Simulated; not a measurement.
Lattice vibrations of TiO2 at Γ

The calculation used an electronic-structure code, DFT PBE0, scalar-relativistic, plane waves, PAW. Plane waves to 420 eV; Γ-centred k mesh 6×6×6; fixed occupations. No spin polarisation. Phonons by linear response, acoustic sum rule imposed.

The cell is fixed (symmetry leaves no force on the atoms) and stands under 0.0 GPa:
```yaml
crystal:
  lattice:
    - [0.00000, 2.38550, 2.38550]
    - [2.38550, 0.00000, 2.38550]
    - [2.38550, 2.38550, 0.00000]
  atoms:
    - { symbol: Ti, position: [0.00000, 0.00000, 0.00000] }
    - { symbol: O, position: [0.25000, 0.25000, 0.25000] }
    - { symbol: O, position: [0.75000, 0.75000, 0.75000] }
```

The cell is the ideal cubic fluorite prototype; this isn't the usual structure of the compound.

Question: Give the high-frequency dielectric tensor ε∞.

Answer:
```
7.31 0.00 0.00
0.00 7.31 0.00
0.00 0.00 7.31
```

Question: Give the Born effective charges.

Answer:
| atom | Z*xx | Z*yy | Z*zz | mean |
| --- | --- | --- | --- | --- |
| Ti (atom 1) | 6.21 | 6.21 | 6.21 | 6.21 |
| O (atom 2) | -3.10 | -3.10 | -3.10 | -3.10 |

Question: How large is the static dielectric tensor with the ions free to move, and what share of it is ionic?

Answer:
```
375.9   0.0   0.0
  0.0 375.9   0.0
  0.0   0.0 375.9
```
The ions give 98 % of its trace.

Cost: 1 run of about 2.8 core-minutes, on Arm Neoverse V2 (shared hosts).